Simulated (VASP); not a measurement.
**CaSe: single point with PBE**

The system is CaSe.

```
CELL_PARAMETERS angstrom
0.11982 3.31247 3.31247
3.31247 0.11982 3.31247
3.31247 3.31247 0.11982
ATOMIC_POSITIONS crystal
Ca 0.00377 0.00377 0.00377
Se 0.24623 0.24623 0.24623
```

The cell was built by a generator and needn't be a form met in nature.

The cell isn't the ideal one: epitaxial_111 strain -2.6%.

| Item | Value |
| --- | --- |
| Program | VASP 6.6.1 |
| Task | single point |
| Functional | PBE |
| Potentials or basis | VASP PAW PBE potentials, release 64 (Ca_sv, Se) |
| Cutoff | 520 eV |
| k mesh | 6 × 6 × 6 |
| Occupations | fermi-dirac, width 0.02 eV |
| Spin | no spin polarisation |
| Dipole correction | no |
| Further INCAR settings | ALGO = Normal; EDIFF = 1e-07; NBANDS = 15 |

```json
{
  "Pressure": "1.4 GPa",
  "Band gap on the k mesh": "3.15 eV, indirect (least direct gap 3.28 eV)"
}
```

Stress tensor (GPa, compression positive):
```
 1.39 -0.37 -0.37
-0.37  1.39 -0.37
-0.37 -0.37  1.39
```

Levels at points of the mesh, in eV from the valence-band top:
```tsv
k point	band 6	band 7	band 8	band 9	band 10	band 11
(0.00, 0.00, 0.00)	-0.35	-0.12	-0.12	3.15	5.32	5.32
(0.50, 0.00, 0.00)	-1.33	-0.20	-0.11	4.98	5.29	5.66
(0.50, 0.50, 0.00)	-1.39	-0.22	-0.05	3.43	4.92	6.04
(0.50, 0.50, 0.50)	-1.44	0.00	0.00	4.96	5.44	5.44
```

Wall time 52 s on 1 thread of Intel(R) Xeon(R) Platinum 8375C CPU @ 2.90GHz (Ice Lake), with other jobs on the host, peak memory 0.21 GiB.

A k mesh can miss the band edges.
